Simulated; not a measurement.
Computed with DFT PBE, scalar-relativistic, plane waves, PAW. Settings: cutoff 420 eV, Γ-centred meshes spaced at most about 0.3 Å⁻¹, and about 0.25 Å⁻¹ or finer for metals (2π included), Gaussian smearing. No spin polarisation.

These are static total energies at zero pressure.

**Question.** Order these relaxed structures of Hf4N by energy, lowest first, with the energy over the lowest of them.
A.

```xyz
5
Lattice="3.2150 0.0000 0.0000 -1.6075 2.7843 0.0000 0.0000 0.0000 10.2897" Properties=species:S:1:pos:R:3 pbc="T T T"
Hf    1.6075    0.9281    8.9910
Hf    0.0000    1.8562    1.2988
Hf    1.6075    0.9281    3.8794
Hf    0.0000    1.8562    6.4103
N     0.0000    0.0000    0.0000
```

B.

```xyz
10
Lattice="3.2081 -5.6402 0.0000 3.2081 5.6402 0.0000 0.0000 0.0000 5.1590" Properties=species:S:1:pos:R:3 pbc="T T T"
Hf    3.2081   -3.7660    3.9257
Hf    3.2081    3.7660    1.2334
Hf    3.2081    1.8742    3.8129
Hf    3.2081   -1.8742    1.3462
Hf    4.8121    0.8626    1.2898
Hf    1.6040    0.8626    1.2898
Hf    4.8121   -0.8626    3.8693
Hf    1.6040   -0.8626    3.8693
N     0.0000    0.0000    0.0000
N     3.2081    0.0000    2.5795
```

**Answer.** B (0 meV/atom), A (53 meV/atom). Forms: B Cmce; A P-3m1. Counting Hf atoms around N (those within 1.25 times the shortest such distance or 1.15 times the sum of covalent radii, 1.27 where that leaves under three): B has N 6; A has N 6. Both come from invented guesses.

Spin–orbit coupling, which can matter for Hf, is left out. Cells relaxed within their symmetry can be saddle points. Some candidate types were left out of the draw beforehand, so a known form may be missing.
